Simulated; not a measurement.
# Phonons of HfPt (CsCl-type structure)

The computed numbers are results of PBEsol, scalar-relativistic (no spin polarisation) in a plane-wave PAW code at 420 eV, Gaussian smearing of 0.15 eV. The datasets are the program's generated set soft_2.

```cif
data_structure
_symmetry_space_group_name_H-M 'P 1'
_symmetry_Int_Tables_number 1
_cell_length_a 3.2928
_cell_length_b 3.2928
_cell_length_c 3.2928
_cell_angle_alpha 90.000
_cell_angle_beta 90.000
_cell_angle_gamma 90.000
_cell_volume 35.70
loop_
_atom_site_label
_atom_site_type_symbol
_atom_site_fract_x
_atom_site_fract_y
_atom_site_fract_z
_atom_site_occupancy
Hf1 Hf 0.00000 0.00000 0.00000 1
Pt1 Pt 0.50000 0.50000 0.50000 1
```

The start was a prototype's sites filled with these elements; the Crystallography Open Database holds the compound in this structure.

Force constants come from finite displacements in a 2×2×2 supercell (the unit cell's 10×10×10 k-mesh, folded to it); the long-range dipole term is not included. Points in reciprocal vectors of this cell: Γ = (0.000, 0.000, 0.000), X = (0.000, 0.500, 0.000), M = (0.500, 0.500, 0.000), R = (0.500, 0.500, 0.500).

Frequencies at the named points (cm⁻¹, imaginary ones negative):
| point | ω (cm⁻¹) |
| --- | --- |
| Γ | 0 0 0 107 107 107 |
| X | 54 54 71 92 92 166 |
| M | -58 -58 -48 87 146 146 |
| R | -8 -8 -8 135 135 135 |

(1) Is the structure dynamically stable along this path, and where does the spectrum end?

Answer:

(1) No: a branch is imaginary, down to 58i cm⁻¹ at M. The highest frequency is 166 cm⁻¹, at X. Points that don't fit the supercell are interpolated.

The compound is known in this structure, so the unstable mode may be the calculation's: soft modes are sensitive to the volume, the k-mesh, the supercell and spin–orbit coupling, and real crystals can be held by temperature.

The crystal is a metal or nearly so; low and unstable modes depend on mesh and smearing.

It ran for 2.3 min on 4 threads of Arm Neoverse V1, on a shared host, peak memory 2.3 GiB.

Spin–orbit coupling, which matters for such heavy elements, is left out.
